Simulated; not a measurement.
## NaH2: competing structures

Theory: DFT PBE, scalar-relativistic, plane waves, PAW. All cells share a 420 eV cutoff and Γ-centred k meshes spaced at most about 0.3 Å⁻¹ (about 0.25 or finer for metals, 2π included). No spin polarisation.

Energies over the elements count from the elements' standard structures at the same level (H₂ as a molecule), with no fitted energy shifts.

Temperature and zero-point effects are left out. Only the structures computed here compete, so a lower one can exist. Weakly bound directions are ill-defined at this level, which has no dispersion term (P-6m2 at 18.5 Å³/atom), and this can change margins and order among such cells. Kohn–Sham gaps at this level usually fall short of measured ones. With hydrogen, zero-point motion can shift formation energies by some tens of meV/atom.

Invented guesses were relaxed alike, and ends that match in structure were merged. ΔE counts from the first row. Coordination counts H atoms around Na (those within 1.25 times the shortest such distance or 1.15 times the sum of covalent radii). The ends were matched against large subsets of the Crystallography Open Database and the Materials Project, so a missing match doesn't prove that a structure is unreported.

| # | reached from | type and space group | atoms | Å³/atom | coordination | ΔE (meV/atom) | gap on mesh (eV) | in databases |
| --- | --- | --- | --- | --- | --- | --- | --- | --- |
| 1 | MgIn2 type (P-6m2) | P-6m2 (No. 187) | 6 | 18.5 | Na 1 | 0 | 1.51 | no match |
| 2 | random cell | P-6m2 (No. 187) | 3 | 13.1 | Na 2 | 504 | 0.00 | no match |
| 3 | PrNi2 type (Fd-3m) | cubic Laves (C15), Fd-3m (No. 227) | 6 | 10.1 | Na 12 | 639 | 0.00 | no match |

The lowest: Space group P-6m2 (No. 187), hexagonal, a = 4.295 Å, c = 6.939 Å. Na has 1 H at 1.95 Å and 6 H at 2.91–2.94 Å; H on a site of symmetry 3m is surrounded by 1 H at 0.74 Å, 3 H at 2.51 Å, 3 Na at 2.94 Å and 1 H at 3.10 Å; H on a site of symmetry -6m2 has 2 Na at 1.95 Å and 6 H at 2.51 Å; around H on a second site of symmetry -6m2 lie 6 Na at 2.91 Å and 2 H at 3.10 Å. Its energy over the elements is +0.169 eV/atom. The separate elements lie lower, so it is unstable against them. An observed structure of this formula, if there is one, may be missing.

```cif
data_structure
_symmetry_space_group_name_H-M 'P-6m2'
_symmetry_Int_Tables_number 187
_cell_length_a 4.2950
_cell_length_b 4.2950
_cell_length_c 6.9393
_cell_angle_alpha 90.000
_cell_angle_beta 90.000
_cell_angle_gamma 120.000
_cell_volume 110.86
loop_
_atom_site_label
_atom_site_type_symbol
_atom_site_symmetry_multiplicity
_atom_site_Wyckoff_symbol
_atom_site_fract_x
_atom_site_fract_y
_atom_site_fract_z
_atom_site_occupancy
Na1 Na 2 i 0.66667 0.33333 0.28037 1
H1 H 2 g 0.00000 0.00000 0.94666 1
H2 H 1 e 0.66667 0.33333 0.00000 1
H3 H 1 b 0.00000 0.00000 0.50000 1
```

The second: Space group P-6m2 (No. 187), hexagonal, a = 3.438 Å, c = 3.834 Å. Around Na lie 2 H at 1.92 Å; H on its first site is surrounded by 3 H at 1.98 Å (long contacts); H on its second site is surrounded by 2 Na at 1.92 Å and 3 H at 1.98 Å. Counting H atoms around Na, the first has Na 1 and the second has Na 2. The first holds H–H pairs as short as in free H₂ molecules (shortest 0.74 Å); in the second the shortest H–H distance is 1.98 Å. Cells relaxed within their symmetry can be saddle points. Some structure types and database cells were kept out of the candidates from the start, so a known form may be missing.
